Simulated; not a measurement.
Li3As in the BiF3 structure at its r2SCAN geometry, run at 2 levels of theory. Note: simulated data, non-magnetic, for a generated structure that need not be the stable one.

The DDH-PBE0 input:
```yaml
crystal:
  lattice:
    - [0.0, 3.0538566313, 3.0538566313]
    - [3.0538566313, 0.0, 3.0538566313]
    - [3.0538566313, 3.0538566313, 0.0]
  atoms:
    - { symbol: Li, position: [0.25, 0.25, 0.25] }
    - { symbol: Li, position: [0.75, 0.75, 0.75] }
    - { symbol: Li, position: [0.5, 0.5, 0.5] }
    - { symbol: As, position: [0.0, 0.0, 0.0] }
  host: atoms
kpoints:
  mp_grid: { grid: [6, 6, 6] }
  band_path:
    path:
      - [0.0, 0.0, 0.0]
      - [0.5, 0.0, 0.5]
      - [0.625, 0.25, 0.625]
      - [0.375, 0.375, 0.75]
      - [0.5, 0.5, 0.5]
      - [0.5, 0.25, 0.75]
      - [-0.067708, 0.0, 0.067708]
      - [0.0, 0.5, 0.5]
    npoints: 1
hamiltonian:
  xc:
    exchange: pbe
    correlation: pbe
    exx: { coeff: inverse_dielectric }
scf:
  occupations: { method: fixed }
  n_extra_bands: 5
output:
  forces: true
  stress: true
  eigenvalues: true
  write_density: true
  write_potential: true
  elf: true
  volumetric_format: npy
```

Main results, then, where recorded, the levels near the gap in eV from the Fermi energy (columns number the bands from 0), one row a point of the path (Γ, X, U, K, L, W, K–Γ (0.82), X):
```
Crystal: 4 atoms, lattice volume = 56.961 Å³
Symmetry: 48 space group operations
Space group: Fm-3m (ITA 225)
```
```
ε∞ on k-mesh 4×4×4 of a primitive cell: xx 8.6234, yy 8.6234, zz 8.6234; 3/Tr ε∞, of that cell with its empty space = 0.11596352736790112
Basis set: ecut = 420 eV, 1139 PW (Γ)
k-points: 16 of 216
SCF 1 stopped early in 3 iterations: F = -5472.988306 eV  dr2 = 4.92e-5
SCF 2 stopped early in 5 iterations: F = -5473.738981 eV  dr2 = 5.70e-7
hybrid outer 1: dexx = +6.949e-4 eV, tail = 3.16e-6 eV
SCF 3 converged in 3 iterations: F = -5473.739014 eV  dr2 = 4.85e-9
hybrid outer 2: dexx = +3.663e-8 eV, tail = 1.80e-8 eV, Δε = 1.81e-3 eV
Free energy (F): -5473.739014 eV
Fermi energy:    5.183796 eV
--- Stress (GPa, compression-positive) ---
        0.076300       0.000000       0.000000
        0.000000       0.076300       0.000000
        0.000000       0.000000       0.076300
  P = ⅓ Tr σ = 0.0763 GPa (0.763 kbar)
```
```tsv
band_8	band_9	band_10	band_11	band_12	band_13	band_14
-10.853	0.000	0.000	0.000	3.061	4.364	4.364
-9.949	-3.519	-2.298	-2.298	1.746	4.773	8.529
-9.970	-3.230	-3.101	-1.871	2.634	6.192	6.685
-9.970	-3.230	-3.101	-1.871	2.634	6.192	6.685
-10.206	-4.054	-0.653	-0.653	3.370	3.465	3.465
-9.945	-2.995	-2.995	-2.604	4.031	4.670	6.954
-10.790	-0.746	-0.350	0.010	3.441	4.511	4.704
-9.949	-3.519	-2.298	-2.298	1.746	4.773	8.529
```

With DDH-PBE0 the valence top lies at K–Γ (0.82 of the way from K) and the conduction bottom at X, 1.74 eV higher; the smallest vertical gap, at Γ, is 3.06 eV.

PBE0. Against the first input these blocks differ (the band path and keys that only write files left aside):
```yaml
hamiltonian:
  xc: pbe0
```
(crystal.host left out)

```
Basis set: ecut = 420 eV, 1139 PW (Γ)
k-points: 16 of 216
SCF 1 stopped early in 3 iterations: F = -5472.988499 eV  dr2 = 5.06e-5
SCF 2 stopped early in 6 iterations: F = -5474.635218 eV  dr2 = 6.01e-6
hybrid outer 1: dexx = +6.689e-3 eV, tail = 5.03e-5 eV
SCF 3 converged in 4 iterations: F = -5474.635503 eV  dr2 = 1.33e-9
hybrid outer 2: dexx = +4.374e-7 eV, tail = 1.76e-8 eV, Δε = 5.49e-3 eV
Free energy (F): -5474.635503 eV
Fermi energy:    4.787642 eV
--- Stress (GPa, compression-positive) ---
       -0.350120       0.000000       0.000000
        0.000000      -0.350120       0.000000
        0.000000       0.000000      -0.350120
  P = ⅓ Tr σ = -0.3501 GPa (-3.501 kbar)
```
```tsv
band_8	band_9	band_10	band_11	band_12	band_13	band_14
-11.476	0.000	0.000	0.000	3.855	5.117	5.117
-10.482	-3.765	-2.433	-2.433	2.421	5.524	9.506
-10.505	-3.451	-3.296	-1.975	3.350	7.012	7.564
-10.505	-3.451	-3.296	-1.975	3.350	7.012	7.564
-10.765	-4.336	-0.689	-0.689	4.150	4.200	4.200
-10.477	-3.194	-3.194	-2.749	4.850	5.442	7.803
-11.408	-0.773	-0.364	0.013	4.234	5.269	5.472
-10.482	-3.765	-2.433	-2.433	2.421	5.524	9.506
```

The PBE0 gap is indirect, 2.41 eV (K–Γ (0.82 of the way from K) to X), below the direct gap of 3.86 eV at Γ. The mean stress, -0.4 GPa, is small, and the program warns that its thresholds are loose for a hybrid's stress.

Totals of different functionals can't be compared.

The runs are scalar-relativistic, without spin-orbit coupling.

The meshes of the hybrids are coarse, so their gaps aren't converged to the digits shown.

Timing: 6 timed runs behind this (inputs of 4 atoms) needed 1.5 to 96 s of wall time each (median 10 s), on 2 threads of Arm Neoverse V1. For example: PBE band structure, 1.5 s; PBE relaxation, 3.7 s; r2SCAN relaxation, 4 s; PBE0 single point, 87 s. Launch command: `dft run input.yaml --threads 2 --pin off --max-ram 2211MiB --backend cpu --events-out ev --progress --plain --runs-dir out`. The times give a sense of scale, and aren't a controlled comparison. The machines were shared, and the program was a development build.
